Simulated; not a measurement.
Computed with an electronic-structure code, DFT PBE, scalar-relativistic, plane waves, PAW. All cells share a 420 eV cutoff and Γ-centred k meshes spaced about 0.3 Å⁻¹ or finer (0.25 for metals, 2π included). Collinear spin in cells that started with moments and kept them past the coarse steps, no spin elsewhere.

All energies are static (0 K, no zero-point motion). All come from trial cells, and lower structures may exist.

Task: Which of these relaxed structures of NbHg₃Sb₄ is the lowest in energy?
A.

Space group P-43m (No. 215). a = 6.519 Å, b = 6.519 Å, c = 6.519 Å, α = 90.00°, β = 90.00°, γ = 90.00°
| atom | site | symmetry | x | y | z |
| --- | --- | --- | --- | --- | --- |
| Nb | 1a | -43m | 0.0000 | 0.0000 | 0.0000 |
| Hg | 3d | -42.m | 0.5000 | 0.0000 | 0.0000 |
| Sb | 4e | .3m | 0.2501 | 0.2501 | 0.2501 |

B.

Space group P6/mmm (No. 191). a = 6.352 Å, b = 6.352 Å, c = 5.881 Å, α = 90.00°, β = 90.00°, γ = 120.00°
```csv
atom,site,symmetry,x,y,z
Nb,1b,6/mmm,0.0000,0.0000,0.5000
Hg,3f,mmm,0.5000,0.0000,0.0000
Sb,3g,mmm,0.5000,0.0000,0.5000
Sb,1a,6/mmm,0.0000,0.0000,0.0000
```

C.

Space group P4/mmm (No. 123). a = 8.290 Å, b = 8.290 Å, c = 3.532 Å, α = 90.00°, β = 90.00°, γ = 90.00°
```tsv
atom	site	symmetry	x	y	z
Nb	1a	4/mmm	0.0000	0.0000	0.0000
Hg	2f	mmm.	0.0000	0.5000	0.0000
Hg	1d	4/mmm	0.5000	0.5000	0.5000
Sb	4k	m.2m	0.8069	0.8069	0.5000
```

Result: C. It has space group P4/mmm (No. 123); the next, A, with space group P-43m (No. 215), lies 70 meV/atom higher. Largest moments: C no spin, A no spin, B 1.0 μB. Counting Sb atoms around Hg and Nb (those within 1.25 times the shortest such distance or 1.15 times the sum of covalent radii; the shortest distance is added where it is long for a bond; a slash parts the counts of unlike sites), the lowest has Nb 8, Hg 4 from 3.6 Å/8 from 3.5 Å and the next has Nb 4, Hg 4. Even the lowest lies +0.11 eV/atom against the elements.

These runs have no spin–orbit coupling, which can matter for Hg and Sb. Another magnetic order may lie lower. The P4/mmm cell has imaginary phonons, to 40i cm⁻¹ on its k mesh, which in a cell without a gap can be an artefact. Without a clear test, and held by symmetry: P-43m and P6/mmm. Some candidate types were left out of the draw beforehand, so a known form may be missing.

Time and hardware: 6 of the runs behind this (PBE cell relaxation; inputs of 8 atoms) needed 59 s to 6.8 min of wall time each (median 2.7 min), on one thread of Arm Neoverse V1. Launch command: `dft run input.yaml --threads 1 --pin off --max-ram 2560MiB --backend cpu --events-out ev --progress --plain --runs-dir out`. The hosts were shared, so the times are rough. The program was a development build.
